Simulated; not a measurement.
# AlP (wurtzite): gap against strain (uniaxial along z, other directions held)

AlP in the wurtzite structure, relaxed with r2SCAN, then strained (uniaxial along z, other directions held; changes of length per length, axes as in the cell below) with the atoms relaxed again within the symmetry that is left. The symmetry is P6_3mc (No. 186, hexagonal); conventional cell a = 3.867 Å, c = 6.352 Å, 20.56 Å³ an atom. Around Al lie 4 P at 2.37–2.38 Å; around P lie 4 Al at 2.37–2.38 Å. Spin-unpolarised throughout. Whether this structure exists isn't addressed.

```
CELL_PARAMETERS angstrom
3.86657 0.00000 0.00000
-1.93328 3.34855 0.00000
0.00000 0.00000 6.35211
ATOMIC_POSITIONS crystal
Al 0.33333 0.66667 0.00016
Al 0.66667 0.33333 0.50016
P 0.33333 0.66667 0.37484
P 0.66667 0.33333 0.87484
```

Gaps are the least over each mesh (PBE 12×12×4, r2SCAN 12×12×4, HSE06 6×6×4 when unstrained) and the special points, which keep their unstrained names; stress is the change from the unstrained cell, compression positive.

| strain (%) | gap, PBE (eV) | gap, r2SCAN (eV) | gap, HSE06 (eV) | edges, HSE06 | stress along the strain, r2SCAN (GPa) | energy rise, r2SCAN (meV/atom) |
| --- | --- | --- | --- | --- | --- | --- |
| -0.5 | 1.934 | 2.283 | 2.651 | Γ → M | +0.94 | 0.3 |
| 0.0 | 1.951 | 2.300 | 2.668 | Γ → M | 0.00 | 0.0 |
| +4.12 | 2.050 | 2.413 | 2.794 | Γ → M | -7.08 | 19.2 |

Question: Estimate the row for a strain of -1.5 %.

Answer:

| strain (%) | gap, PBE (eV) | gap, r2SCAN (eV) | gap, HSE06 (eV) | edges, HSE06 | stress along the strain, r2SCAN (GPa) | energy rise, r2SCAN (meV/atom) |
| --- | --- | --- | --- | --- | --- | --- |
| -1.5 | 1.898 | 2.248 | 2.615 | Γ → M | +2.87 | 2.8 |

Between zero and the nearest strains the slope of the HSE06 gap against strain is +0.034 eV per percent for negative and +0.030 for positive strain.

The meshes of the hybrids are coarse, so their gaps aren't converged to the digits shown.

Wall times with 4 atoms in the input: PBE single point (4 runs), 2.6 to 22 s each; r2SCAN single point (4 runs), 5.7 to 40 s each; HSE06 single point (4 runs), 42 s to 8.5 min each. They ran on 2 to 4 threads of Intel Xeon at 2.7 GHz (where recorded). This isn't a like-for-like benchmark. Some hosts were shared, and the program was a development build.
